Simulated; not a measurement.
Ra₂BrN (space group R-3m, from a cell of Ba2BrN)

Computed with an electronic-structure code (plane waves, PAW, 600 eV cutoff): PBE, scalar-relativistic, no spin polarisation, Γ-centred 10×10×10 mesh, 0.05 eV Gaussian smearing; PAW files: the program's generated set soft_2.

```
Ra Br N
1.0
     2.14089    1.23604    8.24061
    -2.14089    1.23604    8.24061
     0.00000   -2.47209    8.24061
Ra Br N
2 1 1
Cartesian
  0.0000 0.0000 5.6490
  0.0000 0.0000 19.0728
  0.0000 0.0000 0.0000
  0.0000 0.0000 12.3609
```

This is a trial structure made by placing the elements on a prototype's sites, so it needn't be the stable form.

The geometry was relaxed with PBE and stays fixed; the gap of the first row includes a band path, the others are on their meshes. A negative pressure means that the level wants a smaller cell.

| level | k-mesh | gap (eV) | P (GPa) | rough cost (core-min) |
| --- | --- | --- | --- | --- |
| PBE | 10×10×10 | 0.64 | 0.0 | – |

Q: One more run on this cell gave a gap of 0.54 eV, a pressure of -2.0 GPa. Which level was it?
A. PBEsol (10×10×10)
B. r²SCAN (10×10×10)
C. PBE with spin–orbit coupling (10×10×10)
D. LDA (10×10×10)

A: A.

Q: One more run on this cell gave a gap of 1.03 eV, a pressure of -0.5 GPa. Which level was it?
A. PBE with spin–orbit coupling (10×10×10)
B. LDA (10×10×10)
C. r²SCAN (10×10×10)
D. PBEsol (10×10×10)

A: C.

The levels offered and not asked for:
```csv
level,k-mesh,gap (eV),P (GPa),rough cost (core-min)
LDA,10×10×10,0.48,-3.3,0.7
PBE with spin–orbit coupling,10×10×10,0.58,-0.1,5
```

**Why the levels differ.**

To first order a pressure P at this geometry moves the equilibrium volume by ΔV/V ≈ P/B0, with B0 = 33 GPa from PBE's equation of state: PBE with spin–orbit coupling −0.15/33.5 = −0.4 %, about 32.6 Å³/atom; r²SCAN −0.55/33.5 = −1.6 %, about 32.2 Å³/atom; PBEsol −1.98/33.5 = −5.9 %, about 30.8 Å³/atom; LDA −3.30/33.5 = −9.9 %, about 29.5 Å³/atom (from 32.71). These are estimates, not relaxations, and those over 6 % overshoot where the cell shrinks, since it stiffens.

The pressures rise from LDA over PBEsol to PBE. The gradient terms favour an uneven density and so weaken the binding; PBEsol's are smaller than PBE's, and LDA has none.

Spin–orbit coupling narrows the gap on the mesh by 0.06 eV: it mixes and splits the levels near the band edges, and the outer parts move into the gap.

Semilocal functionals underestimate band gaps, commonly by a third or more.

Pressures are a third of the stress tensor's trace; costs are rough, on shared cores.
